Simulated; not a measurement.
# SiO2: the volume at rest

SiO2 in α-quartz, starting from this typed cell of 12.57 Å³ an atom.

```
Si O
1.0
     2.45800   -4.25738    0.00000
     2.45800    4.25738    0.00000
     0.00000    0.00000    5.40500
Si O
3 6
Direct
  0.46970 0.00000 0.66667
  0.00000 0.46970 0.33333
  0.53030 0.53030 0.00000
  0.41350 0.26690 0.78577
  0.73310 0.14660 0.45243
  0.85340 0.58650 0.11910
  0.26690 0.41350 0.21423
  0.14660 0.73310 0.54757
  0.58650 0.85340 0.88090
```

Computed with an electronic-structure code (plane-wave DFT, scalar-relativistic): k mesh 3×3×3; fixed occupations; no spin. Cell and atoms are relaxed to zero stress with the symmetry kept and no dispersion correction.

Caveats: coarse k mesh.

Problem. What volume results under PBE, LDA, PBEsol, and how much do the potentials matter?

Solution. 
```
functional                                  potentials  cutoff (eV)  volume (Å³/atom)  change (%)
       PBE  all-electron PAW datasets (no frozen core)          700             13.37         6.4
       PBE                       unnamed hand-made PAW          930             13.35         6.2
       PBE                  PseudoDojo norm-conserving         1143             13.39         6.5
       PBE                      norm-conserving         1240             13.43         6.8
       LDA                       unnamed hand-made PAW          930             12.20        -3.0
       LDA                  PseudoDojo norm-conserving         1143             12.17        -3.2
    PBEsol                       unnamed hand-made PAW          930             12.82         2.0
    PBEsol                  PseudoDojo norm-conserving         1143             12.83         2.1
```

From smallest to largest: LDA, PBEsol, PBE.
